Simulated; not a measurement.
Trial structure of Zr2TiO6, not yet relaxed:

```
Zr Ti O
1.0
     3.64193    0.00000    0.00000
    -1.82096    3.15400    0.00000
     0.00000    0.00000    8.92086
Zr Ti O
2 1 6
Direct
  0.66667 0.33333 0.83333
  0.33333 0.66667 0.16667
  0.00000 0.00000 0.50000
  0.00000 0.00000 0.75000
  0.33333 0.66667 0.41667
  0.66667 0.33333 0.08333
  0.66667 0.33333 0.58333
  0.00000 0.00000 0.25000
  0.33333 0.66667 0.91667
```

Computed with DFT PBE, scalar-relativistic, plane waves, PAW. Cutoff 420 eV; k points 6×6×2 on the computed 9-atom cell (Γ-centred); Gaussian smearing, width 0.10 eV; collinear spin from starting moments 0.0 0.0 1.0 0.0 0.0 0.0 0.0 0.0 0.0 μB.

The zero of energy is the elements' standard structures at the same level (O₂ as a molecule); no fitted shifts are applied.

Problem. Estimate its pressure, forces and energy as it stands.

Solution. The pressure is -13.6 GPa (the mean over three directions, positive in compression), the largest force is 0.85 eV/Å, and the energy is −3.07 eV/atom against the elements. The shortest distance is 2.23 Å.

Problem. How much does it gain on relaxing, and where does it end?

Solution. Relaxing gains about 0.06 eV/atom in 10 ionic steps and ends at −3.130 eV/atom on the finer mesh. The symmetry stays P-3m1 (No. 164). The volume per atom shrinks by 7.0 %, from 11.4 to 10.6 Å³. The shortest distance goes from 2.23 Å (Ti–O and Zr–O) to 2.03 Å (Ti–O). Conventional cell: a = 3.578 Å, c = 8.595 Å. Zr has 8 O at 2.17–2.27 Å and 3 Ti at 3.47 Å; Ti has 2 O at 2.03 Å, 6 O at 2.15 Å and 6 Zr at 3.47 Å; O on its first site is surrounded by 1 Ti at 2.03 Å, 3 Zr at 2.20 Å and 6 O at 2.51–2.56 Å; 2 more sites not described.

The last run used a 12×12×4 mesh (in the run's order of axes) for its 9-atom cell and Gaussian smearing of 0.02 eV. The relaxation can't lower the symmetry of the start. A structure relaxed within its symmetry needn't be a true minimum.

Wall time of the runs with 9 atoms in the input, where recorded: PBE single point, 17 s; PBE cell relaxation (2 runs), 64 to 81 s each. They ran on one thread of Arm Neoverse V2. Launch command: `dft run input.yaml --threads 1 --pin off --max-ram 2560MiB --backend cpu --events-out ev --progress --plain --runs-dir out`. Each time covers all that its run computed. The hosts were shared, and the program was a development build.
